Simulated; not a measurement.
## TiTe₂, before and after

The cell of TiTe₂ is invented: sheets of the DyS2 type as a bilayer (elements of the layers in order: TiTe2 (DyS2 type), TiTe2 (DyS2 type)). A sheet's type names the database crystal that the layer was cut from. Lengths were set from tabulated atomic sizes, so they are only a guess.

This is a two-dimensional sheet: the third axis spans vacuum and isn't periodic. Symmetry isn't written into the files.

start.cif

```cif
data_structure
_symmetry_space_group_name_H-M 'P 1'
_symmetry_Int_Tables_number 1
_cell_length_a 4.0451
_cell_length_b 4.0451
_cell_length_c 24.0000
_cell_angle_alpha 90.000
_cell_angle_beta 90.000
_cell_angle_gamma 120.000
_cell_volume 340.09
loop_
_atom_site_label
_atom_site_type_symbol
_atom_site_fract_x
_atom_site_fract_y
_atom_site_fract_z
_atom_site_occupancy
Ti1 Ti 0.00000 0.00000 0.36667 1
Ti2 Ti 0.00000 0.00000 0.63333 1
Te1 Te 0.66667 0.33333 0.42875 1
Te2 Te 0.33333 0.66667 0.30459 1
Te3 Te 0.33333 0.66667 0.57125 1
Te4 Te 0.66667 0.33333 0.69541 1
```

Theory: DFT PBE+D3(BJ), scalar-relativistic, plane waves, PAW. Cutoff 420 eV, Gaussian smearing, Γ-centred meshes. In-plane cell and atoms relax first on a coarse mesh and then on a finer one. In metals the finer mesh still leaves noise of several meV/atom or more. The steps can't lower the symmetry of their start. No spin polarisation in the relaxation; trial moments died out in a coarse test.

end.cif

```cif
data_structure
_symmetry_space_group_name_H-M 'P 1'
_symmetry_Int_Tables_number 1
_cell_length_a 3.6851
_cell_length_b 3.6851
_cell_length_c 43.6411
_cell_angle_alpha 90.000
_cell_angle_beta 90.000
_cell_angle_gamma 120.000
_cell_volume 513.23
loop_
_atom_site_label
_atom_site_type_symbol
_atom_site_fract_x
_atom_site_fract_y
_atom_site_fract_z
_atom_site_occupancy
Ti1 Ti 0.00000 0.00000 0.20118 1
Ti2 Ti 0.00000 0.00000 0.34876 1
Te1 Te 0.66667 0.33333 0.24091 1
Te2 Te 0.33333 0.66667 0.16070 1
Te3 Te 0.33333 0.66667 0.30903 1
Te4 Te 0.66667 0.33333 0.38924 1
```

The symmetry stays p-3m1 (No. 72). The area per atom shrinks by 17.0 %, from 2.4 to 2.0 Å². The shortest distance goes from 2.77 Å (Ti–Te) to 2.74 Å (Ti–Te). The energy falls by about 0.16 eV/atom (the start's value is from the coarse mesh). The program sets the height of the box itself, so the height of the cell differs between start and end.

| Property | Result |
| --- | --- |
| Layer group | p-3m1 (No. 72) |
| In-plane cell | a = 3.685 Å, b = 3.685 Å, γ = 120.0° |
| Area per atom | 1.96 Å² |
| Thickness between the outermost nuclei | 9.97 Å |
| Energy over the elements | −0.62 eV/atom |
| Gap on the 12×12×1 mesh of the 6-atom cell | 0 eV (a metal) |

The zero of energy is the elements' standard structures at the same level; no fitted shifts are applied. Whether it is stable depends on the other phases of the system, which aren't compared here.

The last run used Gaussian smearing of 0.10 eV. These runs have no spin–orbit coupling, which can matter for Te. A structure relaxed within its symmetry needn't be a true minimum. In all, the 3 runs took 5.5 min on 1 thread of Intel(R) Xeon(R) 6975P-C (Granite Rapids) (shared host).
